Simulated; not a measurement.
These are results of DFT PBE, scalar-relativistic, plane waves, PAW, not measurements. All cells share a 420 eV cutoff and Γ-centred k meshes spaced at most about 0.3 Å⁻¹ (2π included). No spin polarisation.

Temperature and zero-point effects are left out. Both are relaxed sheets, periodic along a and b.

Two relaxed structures of GeBr₂:

A. Layer group p2_1/b11 (No. 17), a = 8.538 Å, b = 7.082 Å, γ = 89.9°, thickness 3.27 Å between the outermost nuclei. Ge at height 1.56 Å has 4 Br at 2.61–2.92 Å; Br at height 0.09 Å has 2 Ge at 2.65–2.80 Å; Br at height 0.00 Å has 2 Ge at 2.61–2.92 Å.

B. Layer group p-3m1 (No. 72), a = 4.066 Å, b = 7.046 Å, γ = 90.0°, thickness 3.22 Å between the outermost nuclei. Ge at height 1.61 Å has 6 Br at 2.85 Å; Br at height 0.00 Å has 3 Ge at 2.85 Å.

Question: Which would you expect to be lower, and how large is the difference?

Answer: They are level within the accuracy (3 meV/atom apart, with A the lower in these runs). A has layer group p2_1/b11 (No. 17), 5.0 Å²/atom and a gap of 2.53 eV on its mesh; B has layer group p-3m1 (No. 72), 4.8 Å²/atom and a gap of 2.34 eV. Counting Br atoms around Ge (those within 1.25 times the shortest such distance or 1.15 times the sum of covalent radii; the shortest distance is added where it is long for a bond), A has Ge 6 and B has Ge 6 from 2.8 Å. Origin: A, invented, then shaken at random and relaxed again; B, invented.

Kohn–Sham gaps at this level usually fall short of measured ones. Cells relaxed within their symmetry can be saddle points.
